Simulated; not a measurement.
Energy, volume and coordination in SiSn7

Level of theory: DFT PBE, scalar-relativistic, plane waves, PAW. All cells share a 420 eV cutoff and Γ-centred k meshes spaced at most about 0.3 Å⁻¹ (about 0.25 or finer for metals, 2π included). No spin polarisation.

These are static total energies at zero pressure. Rows are sorted by volume; energies count from the lowest form computed. Coordination counts Sn atoms around Si (those within 1.25 times the shortest such distance or 1.15 times the sum of covalent radii, 1.27 where that leaves under three; a plus sign parts nearer from farther groups; the shortest distance is added where it exceeds 1.18 times the sum of covalent radii).

```tsv
row	form	source	atoms	coordination	V (Å³/atom)	gap on mesh (eV)	ΔE (meV/atom)
1	Im-3m	invented	8	Si 8+6 from 3.2 Å	26.1	0	145
2	P-6m2	invented	8	Si 12 from 3.3 Å	26.4	0	128
3	P6/mmm	invented	8	Si 8 from 3.0 Å	26.9	0	?
4	Pm-3m	invented	8	Si 6 from 3.0 Å	27.9	0	145
5	P-43m	invented	8	Si 4	34.4	0	0
```

The cell of row 3:

```cif
data_structure
_symmetry_space_group_name_H-M 'P6/mmm'
_symmetry_Int_Tables_number 191
_cell_length_a 6.4198
_cell_length_b 6.4198
_cell_length_c 6.0367
_cell_angle_alpha 90.000
_cell_angle_beta 90.000
_cell_angle_gamma 120.000
_cell_volume 215.46
loop_
_atom_site_label
_atom_site_type_symbol
_atom_site_symmetry_multiplicity
_atom_site_Wyckoff_symbol
_atom_site_fract_x
_atom_site_fract_y
_atom_site_fract_z
_atom_site_occupancy
Si1 Si 1 a 0.00000 0.00000 0.00000 1
Sn1 Sn 3 g 0.50000 0.00000 0.50000 1
Sn2 Sn 1 b 0.00000 0.00000 0.50000 1
Sn3 Sn 3 f 0.50000 0.00000 0.00000 1
```

**Question.** Estimate the missing energy, and say where the row ranks.

**Answer.** 96 meV/atom, which puts it above row 5 and below row 2. Counting Sn atoms around Si, row 3 has Si 8 from 3.0 Å and the lowest form (row 5) has Si 4.

An observed structure of this formula, if there is one, may be missing.

The zero gap of P-43m may come from the functional, which often closes small gaps. Cells relaxed within their symmetry can be saddle points. Some structure types and database cells were kept out of the candidates from the start, so a known form may be missing.

The fourfold-coordinated P-43m form is both the lowest in energy and by far the most open. This is the expected result for group 14 elements: four valence electrons per atom fill the bonding states of a tetrahedral sp³ network, whereas the denser forms spread the same electrons over more, longer and weaker contacts.

Density alone does not set the order, however. Pm-3m is the least dense of the four compact forms, yet it ties with Im-3m for the highest energy, while P6/mmm lies lowest among them at 96 meV/atom. Size mismatch probably adds to the penalty in P6/mmm, where every atom sits on a position fixed by symmetry, so the Sn neighbours cannot move in around the smaller Si without shrinking the whole cell.

The large volume difference suggests that compression would favour the compact forms, with P6/mmm the first of those listed to overtake P-43m. The ranking compares arrangements at one composition and doesn't show that any of them resists separation into silicon and tin, which are almost immiscible as solids.
